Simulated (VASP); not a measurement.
# MgZn2O3 (I-4m2) in VASP: notebook

Runs on MgZn2O3. Level: PBE. Tasks: relaxation of cell and atoms.

Everything below comes from runs of VASP 6.6.1. Logs are shortened: lines on timing, memory, paths and dates and some standing lists are left out, and cuts for length are marked.

## 1. The crystal as given

Symmetry: I-4m2, No. 119, tetragonal system. Conventional cell: a = 3.270 Å, b = 3.270 Å, c = 13.830 Å, α = 90.00°, β = 90.00°, γ = 90.00°. Mg (site symmetry -4m2) has 4 O at 1.99 Å as nearest neighbours. Zn (site symmetry 2mm) is surrounded by 4 O at 2.00 to 2.01 Å. Around O (site symmetry -4m2) lie 4 Zn at 2.00 Å. O (site symmetry 2mm) has 2 Mg at 1.99 Å and 2 Zn at 2.01 Å as nearest neighbours.

The cell was built by a generator and needn't be a form met in nature.

## 2. Relaxation of cell and atoms, PBE

File INCAR:

```
SYSTEM = MgZn2O3
  PREC = Accurate
  ENCUT = 520
  EDIFF = 1E-6
  ISMEAR = 0
  SIGMA = 0.03
  LREAL = .False.
  LASPH = .True.
  NELM = 120
  ALGO = Normal
  ISIF = 3
  LWAVE = .False.
  LCHARG = .False.
  GGA = PE
  IBRION = 2
  NSW = 90
  EDIFFG = -0.01
  KPAR = 4
```

File KPOINTS:

```
Automatic mesh
0
Gamma
  10 10 10
  0 0 0
```

File POSCAR:

```
MgZn2O3
1.0
   -1.6350000000      1.6350000000      6.9150000000
    1.6350000000     -1.6350000000      6.9150000000
    1.6350000000      1.6350000000     -6.9150000000
Mg Zn O
1 2 3
Direct
    0.0000000000      0.0000000000      0.0000000000
    0.6664497500      0.6664497500      0.0000000000
    0.3335502500      0.3335502500      0.0000000000
    0.7500000000      0.2500000000      0.5000000000
    0.0818510500      0.5818510500      0.5000000000
    0.4181489500      0.9181489500      0.5000000000
```

Potentials or basis: VASP PAW PBE potentials, release 64 (Mg, Zn, O).

Started as:

```
> cat potpaw_PBE.64/Mg/POTCAR potpaw_PBE.64/Zn/POTCAR potpaw_PBE.64/O/POTCAR > POTCAR
> mpirun -np 4 vasp_std > vasp.out
```

OUTCAR:

```text
SYSTEM = MgZn2O3
   PREC = Accurate
   ENCUT = 520
   EDIFF = 1E-6
   ISMEAR = 0
   LREAL = .False.
   LASPH = .True.
   NELM = 120
   ISIF = 3
   GGA = PE
   IBRION = 2
   NSW = 90
   EDIFFG = -0.01

 ion  position               nearest neighbor table
   1  0.000  0.000  0.000-   5 1.99   6 1.99   5 1.99   6 1.99   3 3.26   2 3.26   2 3.26   2 3.26
                             3 3.26   3 3.26   2 3.26   3 3.26
   2  0.666  0.666  0.000-   4 2.00   4 2.00   5 2.01   5 2.01   1 3.26   1 3.26   1 3.26   1 3.26

   3  0.334  0.334  0.000-   4 2.00   4 2.00   6 2.01   6 2.01   1 3.26   1 3.26   1 3.26   1 3.26

   4  0.750  0.250  0.500-   3 2.00   2 2.00   3 2.00   2 2.00
   5  0.082  0.582  0.500-   1 1.99   1 1.99   2 2.01   2 2.01
   6  0.418  0.918  0.500-   1 1.99   1 1.99   3 2.01   3 2.01

  LATTYP: Found a body centered tetragonal cell.
 ALAT       =     3.2700000000
 C/A-ratio  =     4.2293577982

  Lattice vectors:

 A1 = (  -1.6350000000,   1.6350000000,   6.9150000000)
 A2 = (   1.6350000000,  -1.6350000000,   6.9150000000)
 A3 = (   1.6350000000,   1.6350000000,  -6.9150000000)

Analysis of symmetry for initial positions (statically):
=====================================================================
 Subroutine PRICEL returns:
 Original cell was already a primitive cell.

 Routine SETGRP: Setting up the symmetry group for a
 body centered tetragonal supercell.

 Subroutine GETGRP returns: Found  8 space group operations
 (whereof  8 operations were pure point group operations)
 out of a pool of 16 trial point group operations.

The static configuration has the point symmetry D_2d.

Analysis of symmetry for dynamics (positions and initial velocities):
=====================================================================
 Subroutine PRICEL returns:
 Original cell was already a primitive cell.

 Routine SETGRP: Setting up the symmetry group for a
 body centered tetragonal supercell.

 Subroutine GETGRP returns: Found  8 space group operations
 (whereof  8 operations were pure point group operations)
 out of a pool of 16 trial point group operations.

The dynamic configuration has the point symmetry D_2d.

 Subroutine INISYM returns: Found  8 space group operations
 (whereof  8 operations are pure point group operations),
 and found     1 'primitive' translations

----------------------------------------------------------------------------------------

                                     Primitive cell

  volume of cell :      73.9414

  direct lattice vectors                    reciprocal lattice vectors
    -1.635000000  1.635000000  6.915000000     0.000000000  0.305810398  0.072306580
     1.635000000 -1.635000000  6.915000000     0.305810398  0.000000000  0.072306580
     1.635000000  1.635000000 -6.915000000     0.305810398  0.305810398  0.000000000

  length of vectors
     7.291342469  7.291342469  7.291342469     0.314242328  0.314242328  0.432481212

  position of ions in fractional coordinates (direct lattice)
     0.000000000  0.000000000  0.000000000
     0.666449750  0.666449750  0.000000000
     0.333550250  0.333550250  0.000000000
     0.750000000  0.250000000  0.500000000
     0.081851050  0.581851050  0.500000000
     0.418148950  0.918148950  0.500000000

  ion indices of the primitive-cell ions
   primitive index   ion index
                 1           1
                 2           2
                 3           3
                 4           4
                 5           5
                 6           6

----------------------------------------------------------------------------------------

 KPOINTS: Automatic mesh

Automatic generation of k-mesh.
 Grid dimensions read from file:
 generate k-points for:   10   10   10

 Generating k-lattice:

  Cartesian coordinates                     Fractional coordinates (reciprocal lattice)
     0.000000000  0.030581040  0.007230658     0.100000000  0.000000000 -0.000000000
     0.030581040  0.000000000  0.007230658     0.000000000  0.100000000 -0.000000000
     0.030581040  0.030581040  0.000000000     0.000000000  0.000000000  0.100000000

  Length of vectors
     0.031424233  0.031424233  0.043248121

  Shift w.r.t. Gamma in fractional coordinates (k-lattice)
     0.000000000  0.000000000  0.000000000

 Subroutine IBZKPT returns following result:
 ===========================================

 Found    102 irreducible k-points:

 Following reciprocal coordinates:
            Coordinates               Weight
  0.000000  0.000000  0.000000      1.000000
  0.100000  0.000000  0.000000      8.000000
  0.200000  0.000000  0.000000      8.000000
  0.300000 -0.000000  0.000000      8.000000
  0.400000  0.000000  0.000000      8.000000
  0.500000  0.000000 -0.000000      4.000000
[... 16 lines left out ...]
  0.300000  0.300000  0.000000      8.000000
  0.400000  0.300000  0.000000     16.000000
 [... further k-points ...]
   k-points           NKPTS =    102   k-points in BZ     NKDIM =    102   number of bands    NBANDS=     26
   number of dos      NEDOS =    301   number of ions     NIONS =      6
   total plane-waves  NPLWV = 157464
   dimension x,y,z NGX =    54 NGY =   54 NGZ =   54
   dimension x,y,z NGXF=   108 NGYF=  108 NGZF=  108
   ions per type =               1   2   3
   NGX,Y,Z   is equivalent  to a cutoff of  12.31, 12.31, 12.31 a.u.
   NGXF,Y,Z  is equivalent  to a cutoff of  24.62, 24.62, 24.62 a.u.
 SYSTEM =  MgZn2O3
   PREC   = accura    normal or accurate (medium, high low for compatibility)
   ISTART =      0    job   : 0-new  1-cont  2-samecut
   ICHARG =      2    charge: 1-file 2-atom 10-const
   ISPIN  =      1    spin polarized calculation?
   LNONCOLLINEAR =      F non collinear calculations
   LSORBIT =      F    spin-orbit coupling
   LASPH  =      T    aspherical Exc in radial PAW
   ENCUT  =  520.0 eV  38.22 Ry    6.18 a.u.  13.56 13.56 13.56*2*pi/ulx,y,z
   NELM   =    120;   NELMIN=  2; NELMDL= -5     # of ELM steps
   EDIFF  = 0.1E-05   stopping-criterion for ELM
   LREAL  =      F    real-space projection
   EDIFFG = -.1E-01   stopping-criterion for IOM
   NSW    =     90    number of steps for IOM
   IBRION =      2    ionic relax: 0-MD 1-quasi-New 2-CG
   NFREE  =      1    steps in history (QN), initial steepest desc. (CG)
   ISIF   =      3    stress and relaxation
   ISYM   =      2    0-nonsym 1-usesym 2-fastsym
   POTIM  = 0.5000    time-step for ionic-motion
   TEBEG  =    0.0;   TEEND  =   0.0 temperature during run
   PSTRESS=    0.0 pullay stress
   NELECT =      44.0000    total number of electrons
   NUPDOWN=      -1.0000    fix difference up-down
   EMIN   =  10.00;   EMAX   =-10.00  energy-range for DOS
   EFERMI =   0.00;   METHOD = LEGACY
   ISMEAR =     0;   SIGMA  =   0.03  broadening in eV -4-tet -1-fermi 0-gaus
   EFERMI_NEDOS =   21; number of points for ismear=-14 and -15
   IALGO  =     38    algorithm
   IMIX   =      4    mixing-type and parameters
     AMIX     =   0.40;   BMIX     =  1.00
     AMIX_MAG =   1.60;   BMIX_MAG =  1.00
  volume/ion in A,a.u.               =      12.32        83.16
  Fermi-wavevector in a.u.,A,eV,Ry     =   1.376987  2.602128 25.797913  1.896093
  Thomas-Fermi vector in A             =   2.502181
   LORBIT       =      0    0 simple, 1 ext, 2 COOP (PROOUT), +10 PAW based schemes
   GGA     = PE    functional components
   LHFCALC =     F    Hartree Fock is set to
   AEXX    =    0.0000 exact exchange contribution
   IVDW    =     0    specifies the selected vdW correction
   LEPSILON=     F    determine dielectric tensor
   LRPA    =     F    only Hartree local field effects (RPA)
 conjugate gradient relaxation of ions
 non-spin polarized calculation
 Gauss-broadening in eV      SIGMA  =   0.03
  energy-cutoff  :      520.00
  volume of cell :       73.94
 maximum number of plane-waves:      2011
   NGX = 27   NGY = 27   NGZ = 27

--------------------------------------- Ionic step        1  -------------------------------------------

 number of electron      43.9999989 magnetization

 Free energy of the ion-electron system (eV)
  ---------------------------------------------------
  ext. energy  EPLUGINS =         0.00000000
  ---------------------------------------------------
  free energy    TOTEN  =       -29.58776356 eV

  energy without entropy =      -29.58776356  energy(sigma->0) =      -29.58776356

------------------------ aborting loop because EDIFF is reached ----------------------------------------

  FORCE on cell =-STRESS in cart. coord.  units (eV):
  Direction    XX          YY          ZZ          XY          YZ          ZX
  --------------------------------------------------------------------------------------
  -------------------------------------------------------------------------------------
  Total        0.0041662      0.0041662     -0.1915291      0.0000000      0.0000000      0.0000000
  in kB        0.0902730      0.0902730     -4.1500906      0.0000000      0.0000000      0.0000000
  external PRESSURE =      -1.3231815 kB  Pullay stress =       0.0000000 kB
[... 305 lines left out ...]
  energy  without entropy=      -29.5892232672  energy(sigma->0) =      -29.58922327

--------------------------------------- Ionic step        9  -------------------------------------------

 number of electron      43.9999999 magnetization

 Free energy of the ion-electron system (eV)
  ---------------------------------------------------
  ext. energy  EPLUGINS =         0.00000000
  ---------------------------------------------------
  free energy    TOTEN  =       -29.58927600 eV

  energy without entropy =      -29.58927600  energy(sigma->0) =      -29.58927600

 E-fermi :   1.1316     XC(G=0): -10.3500

 val. band max:        0.9230721494   @ k =   0.0000   0.0000   0.0000
 cond. band min:       2.3160557658   @ k =   0.0000   0.0000   0.0000
 fundamental gap:      1.3929836164
 Fermi energy:         1.1315913455

 k-point     1 :       0.0000    0.0000    0.0000
  band No.  band energies     occupation
      1     -16.3746      2.00000
      2     -15.7722      2.00000
      3     -15.6134      2.00000
      4      -4.6417      2.00000
      5      -4.2415      2.00000
      6      -4.1914      2.00000
[... 685 lines left out ...]
     25       7.9417      0.00000
     26       9.5921      0.00000

 [... further k-points ...]

------------------------ aborting loop because EDIFF is reached ----------------------------------------

  FORCE on cell =-STRESS in cart. coord.  units (eV):
  Direction    XX          YY          ZZ          XY          YZ          ZX
  --------------------------------------------------------------------------------------
  -------------------------------------------------------------------------------------
  Total        0.0134469      0.0134469      0.0044870      0.0000000     -0.0000000      0.0000000
  in kB        0.2917398      0.2917398      0.0973491      0.0000000     -0.0000000      0.0000000
  external PRESSURE =       0.2269429 kB  Pullay stress =       0.0000000 kB
[... 21 lines left out ...]
  FREE ENERGIE OF THE ION-ELECTRON SYSTEM (eV)
  ---------------------------------------------------
  free  energy   TOTEN  =       -29.5892759997 eV

  energy  without entropy=      -29.5892759997  energy(sigma->0) =      -29.58927600

 reached required accuracy - stopping structural energy minimisation
```

Run time: 17 min. Hardware: 4 MPI ranks of Intel Xeon Platinum 8488C (Sapphire Rapids), shared host; peak memory 0.56 GiB.

Results:

- Free energy: -29.5893 eV
- Relaxed volume: 12.31 Å³/atom
- Relaxed cell: a = 7.249 Å, b = 7.249 Å, c = 7.249 Å, α = 153.85°, β = 153.85°, γ = 37.31°
- Space group after relaxing (to 0.05 Å): I-4m2 (No. 119)
- Energy gained by relaxing: 0.3 meV/atom
- Ionic steps: 9
- Pressure after relaxing: 0.0 GPa
- Largest force after relaxing: 0.006 eV/Å
- Band gap on the k mesh: 1.39 eV, direct

Forces on the atoms (eV/Å):
```
Mg   0.000  0.000  0.000
Zn   0.000  0.000  0.006
Zn   0.000  0.000 -0.006
O    0.000  0.000  0.000
O    0.000  0.000  0.003
O    0.000  0.000 -0.003
```

The path:
| step | energy change (eV) | largest force (eV/Å) | pressure (GPa) | volume (Å³) |
| --- | --- | --- | --- | --- |
| 1 | 0.0000 | 0.0675 | -0.13 | 73.94 |
| 2 | -0.0007 | 0.0352 | 0.08 | 73.83 |
| 3 | -0.0010 | 0.0216 | 0.27 | 73.71 |
| 4 | -0.0014 | 0.0110 | -0.08 | 73.92 |
| 5 | -0.0014 | 0.0107 | -0.10 | 73.90 |
| 6 | -0.0014 | 0.0099 | -0.08 | 73.89 |
| 7 | -0.0014 | 0.0109 | -0.02 | 73.87 |
| 8 | -0.0015 | 0.0214 | 0.02 | 73.84 |
| 9 | -0.0015 | 0.0062 | 0.02 | 73.85 |

Final structure:
```
CELL_PARAMETERS angstrom
-1.63956 1.63956 6.86791
1.63956 -1.63956 6.86791
1.63956 1.63956 -6.86791
ATOMIC_POSITIONS crystal
Mg 0.00000 0.00000 0.00000
Zn 0.66584 0.66584 0.00000
Zn 0.33416 0.33416 0.00000
O 0.75000 0.25000 0.50000
O 0.08133 0.58133 0.50000
O 0.41867 0.91867 0.50000
```

## 3. Relaxation of cell and atoms, PBE

Edit INCAR of step 2 so:

```diff
@@ -3,3 +3,3 @@
   ENCUT = 520
-  EDIFF = 1E-6
+  EDIFF = 1E-7
   ISMEAR = 0
@@ -15,4 +15,5 @@
   IBRION = 2
-  NSW = 90
-  EDIFFG = -0.01
+  NSW = 60
+  EDIFFG = -0.005
+  POTIM = 0.3
   KPAR = 4
```

KPOINTS is that of step 2.

File POSCAR:

```
MgZn2O3                                 
1.0
   -1.6395568792      1.6395568792      6.8679123429
    1.6395568792     -1.6395568792      6.8679123429
    1.6395568792      1.6395568792     -6.8679123429
  Mg              Zn              O             
     1     2     3
Direct
     1.0000000000000000    1.0000000000000000    0.0000000000000000
     0.6658419458770634    0.6658419458770634    0.0000000000000000
     0.3341580541229366    0.3341580541229366    0.0000000000000000
     0.7500000000000000    0.2500000000000000    0.5000000000000000
     0.0813253654861785    0.5813253654861785    0.5000000000000000
     0.4186746345138215    0.9186746345138215    0.5000000000000000
```

Potentials or basis: VASP PAW PBE potentials, release 64 (Mg, Zn, O).

Started as:

```
> cat potpaw_PBE.64/Mg/POTCAR potpaw_PBE.64/Zn/POTCAR potpaw_PBE.64/O/POTCAR > POTCAR
> mpirun -np 4 vasp_std > vasp.out
```

OUTCAR:

```text
SYSTEM = MgZn2O3
   PREC = Accurate
   ENCUT = 520
   EDIFF = 1E-7
   ISMEAR = 0
   LREAL = .False.
   LASPH = .True.
   NELM = 120
   ISIF = 3
   GGA = PE
   IBRION = 2
   NSW = 60
   EDIFFG = -0.005
   POTIM = 0.3

 ion  position               nearest neighbor table
   1  0.000  0.000  0.000-   6 1.98   5 1.98   5 1.98   6 1.98   2 3.25   3 3.25   2 3.25   2 3.25
                             3 3.25   3 3.25   3 3.25   2 3.25
   2  0.666  0.666  0.000-   4 2.01   4 2.01   5 2.01   5 2.01   1 3.25   1 3.25   1 3.25   1 3.25

   3  0.334  0.334  0.000-   4 2.01   4 2.01   6 2.01   6 2.01   1 3.25   1 3.25   1 3.25   1 3.25

   4  0.750  0.250  0.500-   2 2.01   3 2.01   3 2.01   2 2.01
   5  0.081  0.581  0.500-   1 1.98   1 1.98   2 2.01   2 2.01
   6  0.419  0.919  0.500-   1 1.98   1 1.98   3 2.01   3 2.01

  LATTYP: Found a body centered tetragonal cell.
 ALAT       =     3.2791137584
 C/A-ratio  =     4.1888832465

  Lattice vectors:

 A1 = (  -1.6395568792,   1.6395568792,   6.8679123429)
[... 242 lines left out ...]
 cond. band min:       2.3148908393   @ k =   0.0000   0.0000   0.0000
 fundamental gap:      1.3928020356
 Fermi energy:         1.1299969152

 k-point     1 :       0.0000    0.0000    0.0000
  band No.  band energies     occupation
      1     -16.3751      2.00000
      2     -15.7725      2.00000
      3     -15.6133      2.00000
      4      -4.6424      2.00000
      5      -4.2417      2.00000
      6      -4.1922      2.00000
[... 685 lines left out ...]
     25       7.9406      0.00000
     26       9.5908      0.00000

 [... further k-points ...]

------------------------ aborting loop because EDIFF is reached ----------------------------------------

  FORCE on cell =-STRESS in cart. coord.  units (eV):
  Direction    XX          YY          ZZ          XY          YZ          ZX
  --------------------------------------------------------------------------------------
  -------------------------------------------------------------------------------------
  Total        0.0140262      0.0140262      0.0012978      0.0000000      0.0000000      0.0000000
  in kB        0.3042704      0.3042704      0.0281537      0.0000000      0.0000000      0.0000000
  external PRESSURE =       0.2122315 kB  Pullay stress =       0.0000000 kB

 VOLUME and BASIS-vectors are now :
 -----------------------------------------------------------------------------
  energy-cutoff  :      520.00
  volume of cell :       73.86
      direct lattice vectors                 reciprocal lattice vectors
    -1.639660974  1.639660974  6.867865264     0.000000000  0.304941087  0.072802826
     1.639660974 -1.639660974  6.867865264     0.304941087  0.000000000  0.072802826
     1.639660974  1.639660974 -6.867865264     0.304941087  0.304941087  0.000000000

 POSITION                                       TOTAL-FORCE (eV/Angst)
 -----------------------------------------------------------------------------------
      1.63966      1.63966     -6.86787         0.000000     -0.000000     -0.000000
      0.00000      0.00000      9.14601        -0.000000     -0.000000      0.004311
      1.63966      1.63966     -2.27815         0.000000      0.000000     -0.004311
     -0.00000      1.63966      3.43393         0.000000     -0.000000     -0.000000
      1.63966      0.00000      1.11716        -0.000000      0.000000      0.003687
      1.63966     -0.00000      5.75070        -0.000000      0.000000     -0.003687
 -----------------------------------------------------------------------------------
    total drift:                               -0.000001      0.000001     -0.000000

  FREE ENERGIE OF THE ION-ELECTRON SYSTEM (eV)
  ---------------------------------------------------
  free  energy   TOTEN  =       -29.5891870962 eV

  energy  without entropy=      -29.5891870962  energy(sigma->0) =      -29.58918710

 reached required accuracy - stopping structural energy minimisation
```

Run time: 5.5 min. Hardware: 4 MPI ranks of Intel Xeon Platinum 8488C (Sapphire Rapids), shared host; peak memory 0.53 GiB.

Results:

- Free energy: -29.5892 eV
- Relaxed volume: 12.31 Å³/atom
- Relaxed cell: a = 7.249 Å, b = 7.249 Å, c = 7.249 Å, α = 153.85°, β = 153.85°, γ = 37.31°
- Space group after relaxing (to 0.05 Å): I-4m2 (No. 119)
- Energy gained by relaxing: 0.0 meV/atom
- Ionic steps: 2
- Pressure after relaxing: 0.0 GPa
- Largest force after relaxing: 0.004 eV/Å
- Band gap on the k mesh: 1.39 eV, direct

Forces on the atoms (eV/Å):
```
Mg   0.000  0.000  0.000
Zn   0.000  0.000  0.004
Zn   0.000  0.000 -0.004
O    0.000  0.000  0.000
O    0.000  0.000  0.004
O    0.000  0.000 -0.004
```

Final structure:
```
Mg Zn O
1.0
    -1.63966    1.63966    6.86787
     1.63966   -1.63966    6.86787
     1.63966    1.63966   -6.86787
Mg Zn O
1 2 3
Direct
  0.00000 0.00000 0.00000
  0.66586 0.66586 0.00000
  0.33414 0.33414 0.00000
  0.75000 0.25000 0.50000
  0.08133 0.58133 0.50000
  0.41867 0.91867 0.50000
```

Levels at points of the mesh, in eV from the valence-band top:
```csv
k point,band 19,band 20,band 21,band 22,band 23,band 24,band 25,band 26
"(0.00, 0.00, 0.00)",-1.08,-0.07,0.00,0.00,1.39,5.16,5.29,9.54
"(0.50, 0.00, 0.00)",-1.09,-0.61,-0.59,-0.48,5.67,5.93,7.09,8.09
"(0.50, 0.50, 0.00)",-2.08,-1.79,-1.75,-1.73,5.41,6.69,6.73,8.74
"(0.50, 0.50, 0.50)",-0.82,-0.79,-0.12,-0.12,2.98,3.51,5.49,9.76
```

A k mesh can miss the band edges. A hybrid or GW would open this gap; PBE tends to underestimate it.
